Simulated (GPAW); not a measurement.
## GaF in GPAW: the effect of exact-exchange share

The system is GaF.

```
Ga F
1.0
     0.00000    2.84624    2.84624
     2.84624    0.00000    2.84624
     2.84624    2.84624    0.00000
Ga F
1 1
Direct
  0.25000 0.25000 0.25000
  0.00000 0.00000 0.00000
```

The cell was built by a generator and needn't be a form met in nature.

Alike in all runs:

| Quantity | Value |
| --- | --- |
| Program | GPAW 26.7.0 |
| Task | single point |
| Potentials or basis | GPAW PAW data sets (gpaw-data 1.2.1) |
| Cutoff | 600 eV |
| Basis | pw |
| k mesh | 3 × 3 × 3 |
| Occupations | fermi-dirac, width 0.05 eV |
| Spin | no spin polarisation |

```csv
exact-exchange share,functional,gap on the mesh (eV)
0.1,PBEh(alpha),?
0.2,PBEh(alpha),4.81
0.25,PBE0,5.15
0.35,PBEh(alpha),5.84
0.5,PBEh(alpha),6.87
```

Q: What does the run with exact-exchange share 0.1 give?

A: gap on the mesh 4.14 eV.

Worked out: A straight line through the other rows of the gap on the mesh, of slope 6.87 eV per unit of exact-exchange share, extrapolates to 4.12 eV, against the run's 4.14.

Caveats: all runs use coarse meshes; exact exchange converges slowly with the k mesh, and this mesh is small; an odd mesh through Γ misses points on the zone boundary, where band edges often lie.

Runs at the PBE level aren't shown here.

Wall-clock times with 2 atoms in the input: PBE0 single point, 2.1 min; PBEh(alpha) single point (4 runs), 83 s to 4.9 min each. They ran on 4 MPI ranks of Arm Neoverse V1. Each time covers all that its run computed. The hosts were shared with other jobs.
